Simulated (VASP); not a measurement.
# MgO in VASP: notebook

One slab, MgO, is run at these levels: PBE+D3(BJ); tasks: single point.

All numbers are computed with VASP 6.6.1; they aren't measurements. Logs are shortened: lines on timing, memory, paths and dates and some standing lists are left out, and cuts for length are marked.

## Step 1: The slab as given

The cell holds a slab with vacuum, 2 atoms: a = 3.295 Å, b = 3.295 Å, c = 28.000 Å, α = 90.00°, β = 90.00°, γ = 120.00°.

The cell was built by a generator and needn't be a form met in nature.

## Step 2: Single point, PBE+D3(BJ)

Contents of INCAR:

```
PREC = Accurate
ENCUT = 520
EDIFF = 1E-7
ISMEAR = 0
SIGMA = 0.02
LREAL = F
LASPH = T
NELM = 100
ALGO = Fast
ISIF = 2
LWAVE = F
LCHARG = F
LDIPOL = T
IDIPOL = 3
DIPOL = 0.5 0.5 0.500
GGA = PE
IVDW = 12
NBANDS = 11
```

Contents of KPOINTS:

```
Automatic mesh
0
Gamma
  9 9 1
```

Contents of POSCAR:

```
MgO
1.0
    3.2945171172      0.0000000000      0.0000000000
   -1.6472585586      2.8531355167      0.0000000000
    0.0000000000      0.0000000000     28.0000000000
Mg O
1 1
Direct
    0.3333333333      0.6666666667      0.5000000000
    0.6666666667      0.3333333333      0.5000000000
```

Potentials or basis: VASP PAW PBE potentials, release 64 (Mg, O).

The run is started by

```console
$ cat potpaw_PBE.64/Mg/POTCAR potpaw_PBE.64/O/POTCAR > POTCAR
$ mpirun -np 1 vasp_std > vasp.out
```

OUTCAR:

```text
PREC = Accurate
   ENCUT = 520
   EDIFF = 1E-7
   ISMEAR = 0
   LREAL = F
   LASPH = T
   NELM = 100
   ISIF = 2
   GGA = PE
   IVDW = 12
 IVDW          = 12

 ion  position               nearest neighbor table
   1  0.333  0.667  0.500-   2 1.90   2 1.90   2 1.90
   2  0.667  0.333  0.500-   1 1.90   1 1.90   1 1.90

  LATTYP: Found a hexagonal cell.
 ALAT       =     3.2945171172
 C/A-ratio  =     8.4989693494

  Lattice vectors:

 A1 = (   3.2945171172,   0.0000000000,   0.0000000000)
 A2 = (  -1.6472585586,   2.8531355167,   0.0000000000)
 A3 = (   0.0000000000,   0.0000000000,  28.0000000000)

Analysis of symmetry for initial positions (statically):
=====================================================================
 Subroutine PRICEL returns:
 Original cell was already a primitive cell.

 Routine SETGRP: Setting up the symmetry group for a
 hexagonal supercell.

 Subroutine GETGRP returns: Found 12 space group operations
 (whereof 12 operations were pure point group operations)
 out of a pool of 24 trial point group operations.

The static configuration has the point symmetry D_3h.

Analysis of symmetry for dynamics (positions and initial velocities):
=====================================================================
 Subroutine PRICEL returns:
 Original cell was already a primitive cell.

 Routine SETGRP: Setting up the symmetry group for a
 hexagonal supercell.

 Subroutine GETGRP returns: Found 12 space group operations
 (whereof 12 operations were pure point group operations)
 out of a pool of 24 trial point group operations.

The dynamic configuration has the point symmetry D_3h.

 Subroutine INISYM returns: Found 12 space group operations
 (whereof 12 operations are pure point group operations),
 and found     1 'primitive' translations

----------------------------------------------------------------------------------------

                                     Primitive cell

  volume of cell :     263.1917

  direct lattice vectors                    reciprocal lattice vectors
     3.294517117  0.000000000  0.000000000     0.303534620  0.175245794  0.000000000
    -1.647258559  2.853135517  0.000000000     0.000000000  0.350491589  0.000000000
     0.000000000  0.000000000 28.000000000     0.000000000  0.000000000  0.035714286

  length of vectors
     3.294517117  3.294517117 28.000000000     0.350491589  0.350491589  0.035714286

[... 83 lines left out ...]
   EFERMI_NEDOS =   21; number of points for ismear=-14 and -15
   IALGO  =     68    algorithm
   IMIX   =      4    mixing-type and parameters
     AMIX     =   0.40;   BMIX     =  1.00
     AMIX_MAG =   1.60;   BMIX_MAG =  1.00
  volume/ion in A,a.u.               =     131.60       888.05
  Fermi-wavevector in a.u.,A,eV,Ry     =   0.510914  0.965487  3.551565  0.261033
  Thomas-Fermi vector in A             =   1.524150
   LORBIT       =      0    0 simple, 1 ext, 2 COOP (PROOUT), +10 PAW based schemes
   GGA     = PE    functional components
   LHFCALC =     F    Hartree Fock is set to
   AEXX    =    0.0000 exact exchange contribution
   IVDW    =    12    specifies the selected vdW correction
   LEPSILON=     F    determine dielectric tensor
   LRPA    =     F    only Hartree local field effects (RPA)
 non-spin polarized calculation
 RMM-DIIS sequential band-by-band and
 Gauss-broadening in eV      SIGMA  =   0.02
  energy-cutoff  :      520.00
  volume of cell :      263.19
 maximum number of plane-waves:      7134
 NGX is ok and might be reduce to    28
   NGX = 13   NGY = 13   NGZ =105

 dipolmoment           0.000000      0.000000      0.000000 electrons x Angstroem

 number of electron       7.9999996 magnetization

 dipolmoment           0.000000      0.000000     -0.000000 electrons x Angstroem

 Free energy of the ion-electron system (eV)
  ---------------------------------------------------
  ext. energy  EPLUGINS =         0.00000000
  ---------------------------------------------------
  free energy    TOTEN  =       -10.98163429 eV

  energy without entropy =      -10.98163429  energy(sigma->0) =      -10.98163429

 E-fermi :  -4.8140     XC(G=0):  -1.3472

 val. band max:       -4.9534057250   @ k =   0.3333   0.3333   0.0000
 cond. band min:      -1.5688851672   @ k =   0.0000   0.0000   0.0000
 fundamental gap:      3.3845205579
 Fermi energy:        -4.8140024380

 k-point     1 :       0.0000    0.0000    0.0000
  band No.  band energies     occupation
      1     -20.3011      2.00000
      2      -5.9102      2.00000
      3      -5.2804      2.00000
      4      -5.2804      2.00000
      5      -1.5689      0.00000
      6       0.0686      0.00000
      7       0.5875      0.00000
      8       0.9312      0.00000
      9       0.9720      0.00000
     10       1.8164      0.00000
     11       1.8587      0.00000
[... 141 lines left out ...]
 k-point    12 :       0.3333    0.3333    0.0000
  band No.  band energies     occupation
      1     -19.8380      2.00000
      2      -6.6348      2.00000
      3      -6.5440      2.00000
      4      -4.9534      2.00000
      5       3.7112      0.00000
      6       4.0688      0.00000
      7       4.2194      0.00000
      8       4.5077      0.00000
      9       5.4634      0.00000
     10       6.1279      0.00000
     11       6.6897      0.00000

------------------------ aborting loop because EDIFF is reached ----------------------------------------

 vacuum level on the upper side and lower side of the slab       (xc-potential included)        -0.012        -0.012

 Edisp (eV)   -0.16041

 E8    (eV) :    -0.0668

  FORCE on cell =-STRESS in cart. coord.  units (eV):
  Direction    XX          YY          ZZ          XY          YZ          ZX
  --------------------------------------------------------------------------------------
  -------------------------------------------------------------------------------------
  Total      -0.03961    -0.03961    -0.02159     0.00000     0.00000     0.00000
  in kB      -0.24115    -0.24115    -0.13142     0.00000     0.00000     0.00000
  external pressure =       -0.20 kB  Pullay stress =        0.00 kB

 VOLUME and BASIS-vectors are now :
 -----------------------------------------------------------------------------
  energy-cutoff  :      520.00
  volume of cell :      263.19
      direct lattice vectors                 reciprocal lattice vectors
     3.294517117  0.000000000  0.000000000     0.303534620  0.175245794  0.000000000
    -1.647258559  2.853135517  0.000000000     0.000000000  0.350491589  0.000000000
     0.000000000  0.000000000 28.000000000     0.000000000  0.000000000  0.035714286

 POSITION                                       TOTAL-FORCE (eV/Angst)
 -----------------------------------------------------------------------------------
     -0.00000      1.90209     14.00000        -0.000000      0.000000      0.000000
      1.64726      0.95105     14.00000         0.000000     -0.000000      0.000000
 -----------------------------------------------------------------------------------
    total drift:                               -0.000001      0.000001      0.000000

  FREE ENERGIE OF THE ION-ELECTRON SYSTEM (eV)
  ---------------------------------------------------
  free  energy   TOTEN  =       -11.1420437769 eV

  energy  without entropy=      -11.1420437769  energy(sigma->0) =      -11.14204378

 vacuum level on the upper side and lower side of the slab         0.576         0.576
```

OSZICAR:

```text
N       E                     dE             d eps       ncg     rms          rms(c)
DAV:   1     0.738992059482E+02    0.73899E+02   -0.25109E+03   272   0.465E+02
DAV:   2    -0.131721050337E+01   -0.75216E+02   -0.65247E+02   429   0.102E+02
DAV:   3    -0.140665357556E+02   -0.12749E+02   -0.12731E+02   309   0.597E+01
[... 17 lines left out ...]
RMM:  21    -0.109816306182E+02   -0.72176E-05   -0.23543E-06   393   0.871E-03    0.125E-03
RMM:  22    -0.109816326310E+02   -0.20128E-05   -0.19809E-07   341   0.241E-03    0.248E-04
RMM:  23    -0.109816338423E+02   -0.12114E-05   -0.62991E-08   318   0.138E-03    0.302E-04
RMM:  24    -0.109816342418E+02   -0.39943E-06   -0.34486E-08   334   0.986E-04    0.248E-04
RMM:  25    -0.109816342853E+02   -0.43511E-07   -0.30479E-09   304   0.357E-04
   1 F= -.11142044E+02 E0= -.11142044E+02  d E =-.221609E-24
```

stdout:

```text
POSCAR found type information on POSCAR MgO
 POSCAR found :  2 types and       2 ions
 scaLAPACK will be used
 LDA part: xc-table for (Slater+PW92), standard interpolation
 POSCAR, INCAR and KPOINTS ok, starting setup
 FFT: planning ... GRIDC
 FFT: planning ... GRID_SOFT
 FFT: planning ... GRID
 WAVECAR not read
 entering main loop
```

It took 95 s on 1 thread of Intel Xeon Platinum 8259CL at 2.50GHz (Skylake/Cascade Lake), shared host; peak memory 0.42 GiB.

What came out:

```
Free energy                : -11.1420 eV
Band gap on the k mesh     : 3.38 eV, indirect (least direct gap 3.71 eV)
Dispersion energy per atom : -0.080 eV
```

As with any semilocal functional, this PBE gap is likely too small.

## Step 3: Single point, PBE+D3(BJ)

Contents of INCAR:

```
ALGO     = Normal         # electronic algorithm
DIPOL    = 0.5 0.5 0.500
EDIFF    = 1E-7           # SCF threshold, eV
ENCUT    = 520            # plane-wave cutoff, eV
GGA      = PE             # functional
IDIPOL   = 3            
ISIF     = 2              # what is computed and relaxed
ISMEAR   = 0              # smearing method
IVDW     = 12             # dispersion correction
LASPH    = True           # aspherical terms in the spheres
LCHARG   = False          # write CHGCAR
LDIPOL   = True         
LREAL    = False          # projectors in reciprocal space
LWAVE    = False          # write WAVECAR
NBANDS   = 11             # bands
NELM     = 100            # most SCF steps
PREC     = Accurate       # precision mode
SIGMA    = 0.02           # smearing width, eV
```

Contents of KPOINTS:

```
k-points
0
Gamma
  9 9 1
```

Contents of POSCAR:

```
MgO
1.0
    3.2945171172      0.0000000000      0.0000000000
   -1.6472585586      2.8531355167      0.0000000000
    0.0000000000      0.0000000000     28.0000000000
Mg O
1 1
Direct
    0.3333333333      0.6666666667      0.4999998535
    0.6666666667      0.3333333333      0.5000001465
```

Potentials or basis: VASP PAW PBE potentials, release 64 (Mg, O).

The run is started by

```console
$ cat potpaw_PBE.64/Mg/POTCAR potpaw_PBE.64/O/POTCAR > POTCAR
$ mpirun -np 1 vasp_std > vasp.out
```

OUTCAR:

```text
EDIFF = 1E-7
   ENCUT = 520
   GGA = PE
   ISIF = 2
   ISMEAR = 0
   IVDW = 12
   LASPH = True
   LREAL = False
   NELM = 100
   PREC = Accurate
 IVDW          = 12

 ion  position               nearest neighbor table
   1  0.333  0.667  0.500-   2 1.90   2 1.90   2 1.90
   2  0.667  0.333  0.500-   1 1.90   1 1.90   1 1.90

  LATTYP: Found a hexagonal cell.
 ALAT       =     3.2945171172
 C/A-ratio  =     8.4989693494

  Lattice vectors:

 A1 = (   3.2945171172,   0.0000000000,   0.0000000000)
 A2 = (  -1.6472585586,   2.8531355167,   0.0000000000)
[... 351 lines left out ...]

  FORCE on cell =-STRESS in cart. coord.  units (eV):
  Direction    XX          YY          ZZ          XY          YZ          ZX
  --------------------------------------------------------------------------------------
  -------------------------------------------------------------------------------------
  Total      -0.03997    -0.03997    -0.02199     0.00000     0.00000    -0.00000
  in kB      -0.24335    -0.24335    -0.13383     0.00000     0.00000    -0.00000
  external pressure =       -0.21 kB  Pullay stress =        0.00 kB

 VOLUME and BASIS-vectors are now :
 -----------------------------------------------------------------------------
  energy-cutoff  :      520.00
  volume of cell :      263.19
      direct lattice vectors                 reciprocal lattice vectors
     3.294517117  0.000000000  0.000000000     0.303534620  0.175245794  0.000000000
    -1.647258559  2.853135517  0.000000000     0.000000000  0.350491589  0.000000000
     0.000000000  0.000000000 28.000000000     0.000000000  0.000000000  0.035714286

 POSITION                                       TOTAL-FORCE (eV/Angst)
 -----------------------------------------------------------------------------------
     -0.00000      1.90209     14.00000        -0.000000      0.000000      0.000000
      1.64726      0.95105     14.00000         0.000000     -0.000000      0.000000
 -----------------------------------------------------------------------------------
    total drift:                               -0.000001      0.000001     -0.005891

  FREE ENERGIE OF THE ION-ELECTRON SYSTEM (eV)
  ---------------------------------------------------
  free  energy   TOTEN  =       -11.1420438110 eV

  energy  without entropy=      -11.1420438110  energy(sigma->0) =      -11.14204381

 vacuum level on the upper side and lower side of the slab         0.574         0.574
```

OSZICAR:

```text
N       E                     dE             d eps       ncg     rms          rms(c)
DAV:   1     0.738991992368E+02    0.73899E+02   -0.25109E+03   272   0.465E+02
DAV:   2    -0.131720848272E+01   -0.75216E+02   -0.65247E+02   429   0.102E+02
DAV:   3    -0.140665356142E+02   -0.12749E+02   -0.12731E+02   309   0.597E+01
[... 15 lines left out ...]
DAV:  19    -0.109816317496E+02   -0.96293E-05   -0.34689E-07   282   0.271E-03    0.463E-04
DAV:  20    -0.109816337671E+02   -0.20175E-05   -0.91745E-08   308   0.138E-03    0.303E-04
DAV:  21    -0.109816341779E+02   -0.41088E-06   -0.20089E-08   311   0.607E-04    0.323E-05
DAV:  22    -0.109816342971E+02   -0.11917E-06   -0.11406E-09   317   0.141E-04    0.236E-05
DAV:  23    -0.109816343193E+02   -0.22211E-07   -0.37743E-11   322   0.468E-05
   1 F= -.11142044E+02 E0= -.11142044E+02  d E =-.456530E-25
```

Wall time 68 s (1 thread of Intel Xeon Platinum 8259CL at 2.50GHz (Skylake/Cascade Lake), shared host); peak memory 0.42 GiB.

What came out:

```yaml
Free_energy: -11.1420 eV
Band_gap_on_the_k_mesh: 3.38 eV, indirect (least direct gap 3.71 eV)
Dispersion_energy_per_atom: -0.080 eV
```

Levels at points of the mesh, in eV from the valence-band top:
| k point | band 2 | band 3 | band 4 | band 5 | band 6 | band 7 |
| --- | --- | --- | --- | --- | --- | --- |
| (0.00, 0.00, 0.00) | -0.96 | -0.33 | -0.33 | 3.38 | 5.02 | 5.55 |

A hybrid or GW would open this gap; PBE tends to underestimate it.
